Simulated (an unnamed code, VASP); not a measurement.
# CdS (P6_3mc) in two plane-wave programs, part 2 of 2

Aim: how closely do two programs agree when they are given the same cell, functional and k mesh? The cell is taken from a series of runs on this material, whose earlier steps may have relaxed, scaled, displaced or heated it; both programs get it as it stands.

VASP 6.6.1 and the unnamed code.

So far: Starting point; the unnamed code: relaxation of cell and atoms, PBEsol; VASP: relaxation of cell and atoms, PBEsol.

## Step 3: VASP: relaxation of cell and atoms, PBEsol (continued)

Level of this step: VASP Kohn-Sham DFT of a periodic cell, PBEsol, VASP PAW PBE potentials, recommended; plane waves and PAW (Cd, S) (VASP).

Numbers of over 12 decimals in the logs are rounded to 6 here.

Parts of OUTCAR (step 3):

```text
 ion  position               nearest neighbor table
   1  0.667  0.333  0.500-   4 2.55   4 2.55   4 2.55   3 2.55
   2  0.333  0.667  0.000-   3 2.55   3 2.55   3 2.55   4 2.55
   3  0.667  0.333  0.877-   2 2.55   2 2.55   2 2.55   1 2.55
   4  0.333  0.667  0.377-   1 2.55   1 2.55   1 2.55   2 2.55

----------------------------------------------------------------------------------------

  volume of cell :     102.0389

  direct lattice vectors                    reciprocal lattice vectors
     4.168838100  0.000000000  0.000000000     0.239874991  0.138491887  0.000000000
    -2.084419000  3.610319700  0.000000000     0.000000000  0.276983781  0.000000000
     0.000000000  0.000000000  6.779617400     0.000000000  0.000000000  0.147500949

 Following reciprocal coordinates:
            Coordinates               Weight
  0.000000  0.000000  0.000000      1.000000
  0.142857  0.000000  0.000000      6.000000
  0.285714  0.000000  0.000000      6.000000
  0.428571  0.000000  0.000000      6.000000
  0.142857  0.142857  0.000000      6.000000
  0.285714  0.142857  0.000000     12.000000
  0.428571  0.142857  0.000000      6.000000
  0.285714  0.285714  0.000000      6.000000
  0.000000  0.000000  0.250000      2.000000
  0.142857  0.000000  0.250000     12.000000
  0.285714  0.000000  0.250000     12.000000
  0.428571  0.000000  0.250000     12.000000
  0.142857  0.142857  0.250000     12.000000
  0.285714  0.142857  0.250000     24.000000
  0.428571  0.142857  0.250000     12.000000
  0.285714  0.285714  0.250000     12.000000
  0.000000  0.000000  0.500000      1.000000
  0.142857  0.000000  0.500000      6.000000
  0.285714  0.000000  0.500000      6.000000
  0.428571  0.000000  0.500000      6.000000
[...]
18       0.0464      2.00000
     19       4.8824      0.00000
     20       5.6202      0.00000
     21       6.6996      0.00000
     22       6.7641      0.00000

 k-point    16 :       0.2857    0.2857    0.2500
  band No.  band energies     occupation
      1     -10.6788      2.00000
      2     -10.6239      2.00000
      3      -6.3948      2.00000
      4      -6.3190      2.00000
      5      -6.2697      2.00000
      6      -6.2187      2.00000
      7      -6.0981      2.00000
      8      -6.0970      2.00000
      9      -6.0385      2.00000
     10      -6.0247      2.00000
     11      -5.6065      2.00000
     12      -5.4537      2.00000
     13      -2.8501      2.00000
     14      -2.5943      2.00000
     15      -1.6066      2.00000
     16      -0.6588      2.00000
     17      -0.5452      2.00000
     18      -0.0538      2.00000
     19       5.5886      0.00000
     20       5.9035      0.00000
     21       6.4558      0.00000
     22       7.4330      0.00000

 k-point    17 :       0.0000    0.0000    0.5000
  band No.  band energies     occupation
      1     -10.9563      2.00000
      2     -10.9563      2.00000
      3      -6.4650      2.00000
      4      -6.4650      2.00000
      5      -6.4650      2.00000
      6      -6.4650      2.00000
      7      -6.2838      2.00000
      8      -6.2838      2.00000
      9      -6.0236      2.00000
     10      -6.0236      2.00000
     11      -6.0236      2.00000
     12      -6.0236      2.00000
     13      -1.3238      2.00000
     14      -1.3238      2.00000
     15       0.7948      2.00000
     16       0.7948      2.00000
     17       0.7948      2.00000
     18       0.7948      2.00000
     19       3.9434      0.00000
     20       3.9434      0.00000
     21       7.2618      0.00000
     22       7.2618      0.00000

 k-point    18 :       0.1429    0.0000    0.5000
  band No.  band energies     occupation
      1     -10.9021      2.00000
      2     -10.9021      2.00000
      3      -6.4337      2.00000
      4      -6.4337      2.00000
      5      -6.4282      2.00000
      6      -6.4282      2.00000
      7      -6.2632      2.00000
      8      -6.2632      2.00000
      9      -6.0224      2.00000
     10      -6.0224      2.00000
     11      -6.0043      2.00000
     12      -6.0043      2.00000
     13      -1.4218      2.00000
     14      -1.4218      2.00000
     15       0.2294      2.00000
     16       0.2294      2.00000
     17       0.5915      2.00000
     18       0.5915      2.00000
     19       4.5717      0.00000
     20       4.5717      0.00000
     21       6.7111      0.00000
     22       6.7111      0.00000

------------------------ aborting loop because EDIFF is reached ----------------------------------------

  FORCE on cell =-STRESS in cart. coord.  units (eV):
  Direction    XX          YY          ZZ          XY          YZ          ZX
  --------------------------------------------------------------------------------------
  augment    29.80548    29.80549    29.83301     0.00001     0.00000    -0.00000
  -------------------------------------------------------------------------------------
  Total        0.0034099      0.0034099      0.0092456      0.0000000      0.0000000      0.0000000
  in kB        0.0549606      0.0549606      0.1490213      0.0000000      0.0000000      0.0000000
  external PRESSURE =       0.0863142 kB  Pullay stress =       0.0000000 kB

 VOLUME and BASIS-vectors are now :
 -----------------------------------------------------------------------------
  energy-cutoff  :      600.00
  volume of cell :       99.40
      direct lattice vectors                 reciprocal lattice vectors
     4.132274247 -0.000000001  0.000000000     0.241997491  0.139717313 -0.000000000
    -2.066137075  3.578654475  0.000000000     0.000000000  0.279434633 -0.000000000
     0.000000000  0.000000000  6.721834810     0.000000000  0.000000000  0.148768904

 POSITION                                       TOTAL-FORCE (eV/Angst)
 -----------------------------------------------------------------------------------
      2.06614      1.19288      3.36227         0.000000     -0.000000      0.000594
      0.00000      2.38577      0.00135        -0.000000      0.000000      0.000594
      2.06614      1.19288      5.89370        -0.000000      0.000000     -0.000594
      0.00000      2.38577      2.53278         0.000000     -0.000000     -0.000594
 -----------------------------------------------------------------------------------
    total drift:                               -0.000015      0.000008      0.000010

  FREE ENERGIE OF THE ION-ELECTRON SYSTEM (eV)
  ---------------------------------------------------
  free  energy   TOTEN  =       -13.6341045561 eV

  energy  without entropy=      -13.6341045561  energy(sigma->0) =      -13.63410456

 reached required accuracy - stopping structural energy minimisation

[... 6 further parts left out ...]
```

CONTCAR:

```
CdS
   1.00000000000000
     4.1322742474970404   -0.0000000005063797    0.0000000000000000
    -2.0661370746255954    3.5786544750955205    0.0000000000000000
     0.0000000000000000    0.0000000000000000    6.7218348099171799
  Cd              S
     2     2
Direct
     0.6666666699999979    0.3333333300000021    0.5002008290362348
     0.3333333300000021    0.6666666699999979    0.0002008290362348
     0.6666666699999979    0.3333333300000021    0.8767991709637606
     0.3333333300000021    0.6666666699999979    0.3767991709637606
```

## Step 4: Side by side

Known differences besides the potentials themselves: the data sets hold 52 valence electrons in the unnamed code (on its PAW soft_1 files) and 36 in VASP; the cutoff is 420 eV in the unnamed code and 600 eV in VASP; the unnamed code makes its cores anew for this functional, VASP keeps those of its PBE data sets; the unnamed code adds a Pulay correction to the stress that steers its cell, VASP none. Total energies have different zeros and are not compared.

Compared:

```
                                         quantity  unnamed  VASP  difference
                                      volume (Å³)   98.86  99.40     -0.55 %
edge a after relaxation, in the typed setting (Å)   4.125  4.132     -0.18 %
edge c after relaxation, in the typed setting (Å)   6.709  6.722     -0.19 %
```

## Step 5: Results

| Property | Result |
| --- | --- |
| difference in volume (relaxation of cell and atoms, PBEsol) | -0.55 % |

The difference in volume is -0.55 % (relaxation of cell and atoms, PBEsol), within the 1.2 % picked in this series as the mark of a large difference, as far as the stopping tolerances let one tell. The data sets hold unlike numbers of valence electrons (52 in the unnamed code and 36 in VASP), so part of the differences may come from the potentials. Such differences can come from data sets, numerical settings and the points named under the comparisons, not from the functional's error against experiment.

[Lines on the potential files, build, host, timing and source positions are cut from VASP's logs without a mark.]

[Logs are printed without paths, hosts, clocks, repeated set-up lines and the standing remarks that a program may print on its own settings, such as how far it seeks lower states.]

[Hosts, paths, dates, database ids (printed as entryN), source tags and the programs' standing remarks are cut or masked in the printed files.]

[VASP runs that did not converge can be left out without a line of their own.]
